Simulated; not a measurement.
# Guessed and relaxed cells of Zn₃P₂

A trial structure of Zn₃P₂ was built thus: 4-, 6-connected net, the two elements on its two kinds of vertex (P6/mmm, No. 191). The dimensions are guesses.

start:

Space group P6/mmm (No. 191). a = 6.135 Å, b = 6.135 Å, c = 3.201 Å, α = 90.00°, β = 90.00°, γ = 120.00°
```json
{"atom": "Zn", "site": "3f", "symmetry": "mmm", "x": "0.5000", "y": "0.5000", "z": "0.0000"}
{"atom": "P", "site": "2d", "symmetry": "-6m2", "x": "0.3333", "y": "0.6667", "z": "0.5000"}
```

The calculation used DFT PBE, scalar-relativistic, plane waves, PAW. Cutoff 420 eV, Gaussian smearing, Γ-centred meshes. Cell and atoms relax first on a coarse mesh and then on a finer one. In between, the cell is made exact in the group found at 0.06 Å. In metals the finer mesh still leaves noise of several meV/atom or more. The steps can't lower the symmetry of their start. No spin polarisation.

end:

Space group P6/mmm (No. 191). a = 6.334 Å, b = 6.334 Å, c = 3.408 Å, α = 90.00°, β = 90.00°, γ = 120.00°
```json
{"atom": "Zn", "site": "3f", "symmetry": "mmm", "x": "0.5000", "y": "0.5000", "z": "0.0000"}
{"atom": "P", "site": "2d", "symmetry": "-6m2", "x": "0.3333", "y": "0.6667", "z": "0.5000"}
```

The symmetry stays P6/mmm (No. 191). The volume per atom grows by 13.5 %, from 20.9 to 23.7 Å³. The shortest distance goes from 2.39 Å (Zn–P) to 2.50 Å (Zn–P).

| Item | Value |
| --- | --- |
| Volume per atom | 23.69 Å³ |
| Density | 3.62 g/cm³ |
| Formation energy | +0.17 eV/atom |
| Gap on the 9×9×12 mesh of the 5-atom cell | 0 eV (a metal) |

Formation energies are uncorrected and refer to the elements' standard structures at the same level. The references include black phosphorus. A positive value: parting into the elements would lower its energy.

The last run used Gaussian smearing of 0.10 eV. The reference form of P is held partly by dispersion forces, which this level lacks. Symmetry constrained the relaxation, so the result can be a saddle point. In all, the 3 runs took 2.5 min on 1 thread of Intel(R) Xeon(R) Platinum 8259CL CPU @ 2.50GHz (Skylake/Cascade Lake), on a shared host.
